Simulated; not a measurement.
Computed with DFT PBE, scalar-relativistic, plane waves, PAW. Cutoff 420 eV, Γ-centred meshes of about 0.25 Å⁻¹ or finer for metals and 0.3 Å⁻¹ for insulators (2π included), Gaussian smearing. No spin polarisation.

Temperature and zero-point effects are left out.

Compare these two cells of Zn₂Cl, each relaxed at this level.

A.

Space group R3m:H (No. 160). a = 3.673 Å, b = 3.673 Å, c = 16.606 Å, α = 90.00°, β = 90.00°, γ = 120.00°
```csv
atom,site,symmetry,x,y,z
Zn,3a,3m,0.6667,0.3333,0.0823
Zn,3a,3m,0.0000,0.0000,0.3306
Cl,3a,3m,0.0000,0.0000,0.1884
```

B.

Space group I4_1/amd:1 (No. 141). a = 4.105 Å, b = 4.105 Å, c = 18.624 Å, α = 90.00°, β = 90.00°, γ = 90.00°
| atom | site | symmetry | x | y | z |
| --- | --- | --- | --- | --- | --- |
| Zn | 8e | 2mm. | 0.0000 | 0.0000 | 0.3401 |
| Cl | 4a | -4m2 | 0.0000 | 0.0000 | 0.0000 |

Question: Which form is favoured at zero pressure, and by what margin per atom?

Answer: A is lower, by 30 meV/atom. A has space group R3m (No. 160), 21.6 Å³/atom and no gap on its mesh; B has space group I4_1/amd (No. 141), 26.2 Å³/atom and no gap. Counting Cl atoms around Zn (those within 1.25 times the shortest such distance or 1.15 times the sum of covalent radii; the shortest distance is added where it is long for a bond; a slash parts the counts of unlike sites), A has Zn 1/3 from 2.8 Å and B has Zn 2 from 2.7 Å. The denser one is the lower, and pressure would at first widen the difference. Both come from trial cells of a structure search, whose lowest cell (P2_1, 21.1 Å³/atom) lies 21 meV/atom below the lower of the two.

In R3m an odd number of electrons in the primitive cell allows no gap without spin; a larger cell or a magnetic state could open one. Cells relaxed within their symmetry can be saddle points. Some structure types and database cells were kept out of the candidates from the start, so a known form may be missing.

Timing: 3 of the runs behind this (PBE cell relaxation; inputs of 3 to 6 atoms) took 2.3 to 6.8 min of wall time each, on one thread of Arm Neoverse V1. Launch command: `dft run input.yaml --threads 1 --pin off --max-ram 2560MiB --backend cpu --events-out ev --progress --plain --runs-dir out`. The hosts were shared, so the times are rough. The program was a development build.
